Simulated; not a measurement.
# GdPd3 (AuCu3 type): zero-pressure volume and bulk modulus with revPBE + D3(BJ)

An exercise on one series of results from a longer session: the logs are not shown, and one member is left open.

Computed with an electronic-structure code (DFT revPBE + D3(BJ) with U = 6 eV on Gd 4f, scalar-relativistic, plane waves, PAW, unless a step's input says otherwise).

1 further run of the same task is left out (set aside as unsound or not needed).

### The starting structure

Symmetry: Pm-3m, No. 221, cubic system. The conventional cell has a = 4.080 Å, b = 4.080 Å, c = 4.080 Å, α = 90.00°, β = 90.00°, γ = 90.00°. Gd (site symmetry m-3m) is surrounded by 12 Pd at 2.88 Å. Pd (site symmetry 4/mmm) is surrounded by 4 Gd at 2.88 Å and 8 Pd at 2.88 Å.

Coordinates:

```cif
data_structure
_symmetry_space_group_name_H-M 'P 1'
_symmetry_Int_Tables_number 1
_cell_length_a 4.0800
_cell_length_b 4.0800
_cell_length_c 4.0800
_cell_angle_alpha 90.000
_cell_angle_beta 90.000
_cell_angle_gamma 90.000
_cell_volume 67.92
loop_
_atom_site_label
_atom_site_type_symbol
_atom_site_fract_x
_atom_site_fract_y
_atom_site_fract_z
_atom_site_occupancy
Gd1 Gd 0.00000 0.00000 0.00000 1
Pd1 Pd 0.00000 0.50000 0.50000 1
Pd2 Pd 0.50000 0.50000 0.00000 1
Pd3 Pd 0.50000 0.00000 0.50000 1
```

At PBE+U (U_eff = 6 eV on Gd 4f), an earlier run found 7.58 GPa for this cell of 16.979 Å³/atom (8×8×8 mesh), no gap, moments in the atoms' spheres Gd 7.01 μB. The cell is compressed at this level.

Set-up of the first run:

Contents of input.yaml:

```yaml
crystal:
  lattice:
    - [4.0799977573, 0.0, 0.0]
    - [0.0, 4.0799977573, 0.0]
    - [0.0, 0.0, 4.0799977573]
  atoms:
    - { symbol: Gd, position: [0.0, 0.0, 0.0], spin: 7.71 }
    - { symbol: Pd, position: [0.0, 0.5, 0.5] }
    - { symbol: Pd, position: [0.5, 0.5, 0.0] }
    - { symbol: Pd, position: [0.5, 0.0, 0.5] }
basis:
  ecutwfc: 420
  ecutrho_ratio: 4
kpoints:
  mp_grid: { grid: [8, 8, 8] }
hamiltonian:
  xc: revpbe
  dispersion: d3bj
  hubbard: { sites: [{ species: Gd, l: f, u_eff: 6.0 }] }
scf:
  occupations: { method: gaussian, width: 0.05 }
  lower_state_search: "off"
output:
  forces: true
  stress: true
  eigenvalues: true
  populations: true
  hubbard: { sites: [{ species: Gd, l: f }] }
magnetization:
  spin_polarized: true
checkpoint:
  read: start.run
  write: ck
  compress: false
  write_wavefunctions: false
  write_every: 100000
```

start.run holds the state of a PBE+U run on this cell.

Started as:

```
$ dft run input.yaml --threads 4 --pin off --max-ram 6144MiB --backend cpu --events-out ev --progress --plain --runs-dir out
```

Steps of the session up to this table: At the given cell; Stepping to 16.801 Å³/atom; Volume × 0.98 of the new zero; Volume × 1.02 of the new zero; Volume × 0.96 of the new zero; Volume × 1.04 of the new zero.

One of the session's tables, all rows but one given; the rest of the session is left out.

| volume (Å³/atom) | energy (meV/atom) | pressure (GPa) |
| --- | --- | --- |
| 16.129 | 12.73 | 6.43 |
| 16.465 | 2.94 | 2.98 |
| 16.801 | 0.00 | -0.09 |
| 17.137 | ? | ? |
| 17.473 | 11.67 | -5.22 |

Estimate the missing values for volume (Å³/atom) = 17.137.

Worked estimate for «energy (meV/atom)». A straight line through the neighbours (16.801, 0.00) and (17.473, 11.67) gives 0.00 + (11.67 − 0.00) × (17.137 − 16.801) / (17.473 − 16.801) = 5.84; a parabola fitted to 3 rows on both sides gives 2.91.

As computed: energy (meV/atom): 3.15; pressure (GPa): -2.81. In «energy (meV/atom)» the line misses by +2.69 and the parabola by -0.24.

volume (Å³/atom), energy (meV/atom) and a bar:
```
    16.13       12.7 ##############################
    16.47        2.9 #######
    16.80        0.0 
    17.14        3.1 #######
    17.47       11.7 ###########################
```

To keep in mind: Warnings in the runs' records: filled band counts differ across k points.

Run times: 7 of the runs behind this (inputs of 4 atoms) needed 3.5 to 6.6 s of wall time each (median 5.9 s), on 4 threads of Arm Neoverse V2. Among them: PBE+U single point, 3.5 s. The hosts were shared with other jobs. The program was a development build.
